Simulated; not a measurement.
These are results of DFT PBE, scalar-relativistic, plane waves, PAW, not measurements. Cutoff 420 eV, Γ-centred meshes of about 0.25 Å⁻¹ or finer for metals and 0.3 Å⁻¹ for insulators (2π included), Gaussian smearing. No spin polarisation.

Relaxed structures of Sc₃PIr₄, with energies over the first row. Coordination counts Ir or Sc atoms around P (for each partner element, those within 1.25 times its shortest distance or 1.15 times the sum of covalent radii, where it is the nearest in units of that sum or under 1.3; a plus sign parts groups by distance over the sum of covalent radii).

```tsv
#	form	sites	V (Å³/atom)	coordination	ΔE (meV/atom)
1	I-43m	Sc 6b; P 2a; Ir 8c	16.3	P 4+6	0
2	I4/mmm	Sc 4d, 2b; P 2a; Ir 8h	17.4	P 4+2	120
```

A further structure, relaxed alike:

```yaml
crystal:
  lattice:
    - [3.22169, 0.00000, 0.00000]
    - [0.00000, 3.22169, 0.00000]
    - [0.00000, 0.00000, 12.39351]
  atoms:
    - { symbol: Sc, position: [0.00000, 0.00000, 0.24007] }
    - { symbol: Sc, position: [0.00000, 0.00000, 0.50000] }
    - { symbol: Sc, position: [0.00000, 0.00000, 0.75993] }
    - { symbol: P, position: [0.00000, 0.00000, 0.00000] }
    - { symbol: Ir, position: [0.50000, 0.50000, 0.11184] }
    - { symbol: Ir, position: [0.50000, 0.50000, 0.36987] }
    - { symbol: Ir, position: [0.50000, 0.50000, 0.63013] }
    - { symbol: Ir, position: [0.50000, 0.50000, 0.88816] }
```

Q: Where does it fall in the ranking, and at what energy?

A: It is the lowest, 26 meV/atom below row 1, with space group P4/mmm (No. 123) and 16.1 Å³/atom. Counting Ir or Sc atoms around P, this cell has P 10 and row 1 has P 4+6. Around Sc on a site of symmetry 4mm lie 8 Ir at 2.78–2.79 Å, 1 P at 2.98 Å and 5 Sc at 3.22 Å; Sc on a site of symmetry 4/mmm has 8 Ir at 2.79 Å and 6 Sc at 3.22 Å; P is surrounded by 8 Ir at 2.67 Å, 2 Sc at 2.98 Å and 4 P at 3.22 Å; around Ir on its first site lie 4 P at 2.67 Å, 1 Ir at 2.77 Å, 4 Sc at 2.78 Å and 5 Ir at 3.20–3.22 Å; 1 more site not described.

For metals, differences of a few meV/atom aren't resolved. These runs have no spin–orbit coupling, which can matter for Ir. Trial moments fell under 0.15 μB along the way in P4/mmm, I-43m and I4/mmm; another start might hold them. With atoms moved at random, the further cell (by 42 meV/atom) fell into a lower structure. Row 1 and row 2 had no clear such test and can be saddle points. Some types were kept out of the candidates beforehand, so the set may lack a known form.

Wall-clock times, where recorded: PBE single point (3 runs, 8 atoms), 36 to 75 s each on one thread; PBE cell relaxation (3 runs, 8 atoms), 3.6 to 5.9 min each on one thread; PBE phonon run, 35 min on 3 threads. They ran on Intel Xeon at 2.5 GHz (Skylake/Cascade Lake). Launch command of the longest: `dft run input.yaml --threads 3 --pin off --max-ram 7680MiB --backend cpu --events-out ev --progress --plain --runs-dir out`. Each time covers all that its run computed. The hosts were shared, so the times are rough. The program was a development build.
